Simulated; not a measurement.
# Sc across functionals

```
CELL_PARAMETERS angstrom
0.00000 2.30972 2.30972
2.30972 0.00000 2.30972
2.30972 2.30972 0.00000
ATOMIC_POSITIONS crystal
Sc 0.00000 0.00000 0.00000
```

The structure comes from a relaxation in the same program, started in the fcc type, and has space group Fm-3m. Whether it is a known phase or the ground state wasn't checked.

Spin polarisation is left out, and whether a magnetic state lies lower isn't shown here.

One fixed cell is solved with several functionals by LAPW (all electrons), scalar-relativistically. A positive pressure means that the functional wants a larger cell.

Settings: a Γ-centred 13×13×13 k mesh, Fermi–Dirac smearing of 0.03 eV, basis error target 0.25 meV/atom, no spin polarisation.

Task: Order the settings by the pressure that they give at this fixed cell, lowest first.
A. r²SCAN
B. LDA
C. PBE
D. PBEsol

Result: B (-4.90 GPa), D (-2.23 GPa), C (0.00 GPa), A (0.99 GPa).

| setting | P (GPa) | lowest level at Γ above −25 eV, from the valence-band top or, without a gap, the Fermi level (eV) |
| --- | --- | --- |
| PBE | 0.00 | -5.19 |
| LDA | -4.90 | -5.15 |
| PBEsol | -2.23 | -5.19 |
| r²SCAN | 0.99 | -5.56 |

Timing: 4 timed runs behind this needed 5.5 to 7.9 s of wall time each, on one thread (processor not recorded). The program was a development build.
